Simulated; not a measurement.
**Bi started on an O site next to Bi started on an O site in rutile TiO2, 72 atoms, charge −2**

Method: DFT, PBEsol, PAW, plane waves.

Command:

```sh
dft run in.yaml --threads 8 --pin off --max-ram 118750MiB --runs-dir r --events-out ev --progress --plain --backend cuda --devices 0, --max-vram 170GiB
```

The input less its lattice and atoms (starting moments on atoms near the defect: 2 μB in all):

```yaml
crystal:
  symmetry: { detect: false }
kpoints:
  mp_grid: { grid: [1, 1, 1], shift: [0.25, 0.25, 0.25] }
hamiltonian:
  xc: pbesol
total_charge: -2
magnetization:
  spin_polarized: true
scf:
  occupations: { method: fermi_dirac, width: 0.01 }
relax:
  f_tol: 0.03
  max_steps: 80
  escape_saddle: false
  adjacent_minimum: "off"
output:
  forces: true
  eigenvalues: true
  populations: true
  charged_corrections: { epsilon: 100 }
```

Start:

```xyz
72
Lattice="9.1828 0.0000 0.0000 0.0000 9.1828 0.0000 0.0000 0.0000 8.8166" Properties=species:S:1:pos:R:3 pbc="T T T"
Ti    0.0278    0.0031    8.8051
Ti    0.0182    0.0327    2.9274
Ti    9.1658    9.1623    5.8609
Ti    0.0017    4.5788    0.0305
Ti    9.1790    4.5960    2.9392
Ti    0.0340    4.5754    5.8387
Ti    4.5970    0.0099    8.7968
Ti    4.6186    0.0263    2.9624
Ti    4.5823    0.0002    5.8757
Ti    4.6110    4.5978    8.7948
Ti    4.5937    4.5812    2.9164
Ti    4.5719    4.6189    5.8934
Ti    2.3198    2.3136    1.4775
Ti    2.2762    2.2797    4.4056
Ti    2.3294    2.2837    7.3527
Ti    2.3240    6.8750    1.4709
Ti    2.2497    6.9010    4.3839
Ti    2.3104    6.8463    7.3562
Ti    6.8980    2.3040    1.4322
Ti    6.8701    2.2889    4.4056
Ti    6.9188    2.2968    7.2947
Ti    6.8768    6.8802    1.4731
Ti    6.8542    6.8758    4.4120
Ti    6.9048    6.8643    7.3399
O     1.3855    1.3695    0.0123
O     1.4470    1.4245    2.9557
O     1.4013    1.3878    5.8728
O     1.4547    6.0142    0.0103
O     1.3760    6.0283    2.9579
O     1.3836    5.9762    5.8831
O     5.9954    1.4218    8.7975
O     6.0035    1.3637    2.9303
O     6.0037    1.4192    5.8702
O     5.9622    5.9959    8.8039
O     5.9886    5.9840    2.9814
O     5.9839    5.9990    5.8621
O     3.1942    3.1832    8.8066
O     3.1760    3.1867    2.9255
O     3.1995    3.2032    5.8925
O     3.1804    7.7849    8.8133
O     3.1963    7.7782    2.9477
O     3.1769    7.7671    5.8745
O     7.7849    3.2006    0.0026
O     7.7720    3.1893    2.9686
O     7.8035    3.1787    5.8773
O     7.7530    7.7598    8.7991
O     7.7913    7.7802    2.9605
O     7.7313    7.7740    5.8831
O     0.9188    3.6976    1.4842
O     0.8410    3.7501    4.4309
O     0.8980    3.6861    7.3394
O     0.8879    8.3055    1.4704
O     0.8997    8.2770    4.4548
O     0.9000    8.2719    7.3550
O     5.4816    3.7093    1.5000
O     5.4986    3.7062    7.3230
O     5.4743    8.2351    1.4492
O     5.5061    8.2791    4.4134
O     5.4868    8.2999    7.3448
O     3.7005    0.8882    1.4868
O     3.7325    0.8801    4.4192
O     3.7342    0.8680    7.3663
O     3.7072    5.4500    1.4881
O     3.7186    5.5388    7.3642
O     8.2611    0.9119    1.4857
O     8.2627    0.9217    4.4133
O     8.2691    0.8610    7.3315
O     8.2971    5.5188    1.4623
O     8.2782    5.4955    4.4074
O     8.2956    5.4926    7.3430
Bi    5.5281    3.6492    4.3988
Bi    3.6847    5.4675    4.4091
```

Steps:

```tsv
step	energy less the first (eV)	largest force component (eV/Å)
start	0.000	28.908
1	-14.261	11.962
2	-20.825	7.661
3	-24.562	3.096
4	-26.016	1.031
5	-26.494	0.706
6	-26.842	0.919
7	-27.306	0.639
8	-27.597	0.791
9	-27.815	0.484
10	-28.007	0.323
11	-28.090	0.325
12	-28.204	0.399
13	-28.294	0.918
14	-28.369	0.304
15	-28.453	0.228
16	-28.473	0.210
17	-28.491	0.137
18	-28.532	0.236
19	-28.572	0.282
20	-28.637	0.332
21	-28.675	0.643
22	-28.760	0.380
23	-28.927	0.219
24	-28.962	0.304
25	-28.990	0.361
26	-29.058	0.448
27	-29.097	0.156
28	-29.118	0.453
29	-29.170	0.172
30	-29.218	0.266
31	-29.248	0.491
32	-29.316	0.332
33	-29.358	0.251
34	-29.404	0.378
35	-29.478	0.598
36	-29.582	0.479
37	-29.696	0.399
38	-29.781	0.320
39	-29.831	0.280
40	-29.896	0.512
41	-30.003	1.098
42	-30.294	1.588
43	-30.745	1.084
44	-31.434	0.866
45	-31.971	0.665
46	-32.042	0.749
47	-32.274	0.730
48	-32.437	0.370
49	-32.572	0.300
50	-32.581	0.445
51	-32.628	0.116
52	-32.634	0.057
53	-32.638	0.044
54	-32.640	0.036
55	-32.641	0.030
56	-32.642	0.021
```

End:

```
Ti O Bi
1.0
     9.18283    0.00000    0.00000
     0.00000    9.18283    0.00000
     0.00000    0.00000    8.81661
Ti O Bi
24 46 2
Direct
  0.99403 0.99704 0.00359
  0.00324 0.97998 0.33354
  0.00874 0.98045 0.67354
  0.99119 0.49232 0.99726
  0.98713 0.49740 0.33828
  0.00315 0.49465 0.67286
  0.50872 0.00065 0.00021
  0.51992 0.99945 0.33362
  0.51352 0.00147 0.67488
  0.51794 0.49964 0.01331
  0.25533 0.49110 0.16156
  0.51879 0.49381 0.71795
  0.24157 0.21402 0.16743
  0.26016 0.26619 0.50580
  0.25662 0.24856 0.83432
  0.26614 0.76945 0.16481
  0.25696 0.98923 0.51028
  0.24792 0.74807 0.84321
  0.75571 0.24002 0.16366
  0.78022 0.22846 0.50506
  0.76272 0.23746 0.83427
  0.75073 0.74393 0.17043
  0.75473 0.75017 0.50214
  0.75442 0.74872 0.83587
  0.15765 0.13628 0.99131
  0.17124 0.12211 0.35154
  0.17256 0.13111 0.66187
  0.16582 0.63301 0.01250
  0.16240 0.62593 0.30997
  0.15299 0.63566 0.69196
  0.67023 0.13402 0.00186
  0.66888 0.14283 0.33951
  0.66684 0.14586 0.66311
  0.66148 0.64568 0.00349
  0.66707 0.64634 0.33835
  0.65416 0.64127 0.66710
  0.33869 0.35875 0.01087
  0.33166 0.35964 0.32266
  0.35742 0.36593 0.66761
  0.34957 0.85998 0.99728
  0.34496 0.86350 0.34423
  0.34375 0.86134 0.67197
  0.85455 0.33828 0.00363
  0.84173 0.35115 0.33767
  0.84430 0.34949 0.66596
  0.84854 0.84644 0.00188
  0.84495 0.84953 0.33494
  0.84564 0.84689 0.67200
  0.08184 0.37093 0.17239
  0.10093 0.40090 0.50109
  0.09695 0.38656 0.83547
  0.10042 0.89319 0.16541
  0.08317 0.86879 0.50143
  0.09452 0.88648 0.84353
  0.60391 0.38326 0.16079
  0.60968 0.37752 0.85499
  0.60139 0.89394 0.16726
  0.59591 0.89049 0.50389
  0.60110 0.89391 0.83706
  0.41364 0.10037 0.17147
  0.42841 0.12098 0.49999
  0.41644 0.10980 0.83530
  0.42073 0.61697 0.16907
  0.40715 0.60984 0.83976
  0.91261 0.09504 0.17397
  0.92345 0.09305 0.50304
  0.91306 0.09448 0.83169
  0.90801 0.59794 0.16693
  0.90578 0.59855 0.50459
  0.90148 0.59489 0.83489
  0.55906 0.44479 0.40465
  0.30918 0.66393 0.50520
```

Self-consistency was reached.

Time: 98 s of wall time on one NVIDIA GB200 with 8 processor threads, on a host shared with other runs; peak host memory 2.3 GiB.

Q: How much energy did the relaxation gain, and which atom moved most?

A: 32.64 eV in 56 steps, from a start with small random displacements; atom 11 (Ti) moved 2.70 Å, the median atom 0.15 Å (drift of the whole cell removed).

The moment started at 2 μB and ended at 2.0 μB; no other spin state is shown. The one k point has no symmetry partners, which can distort the end along one axis.
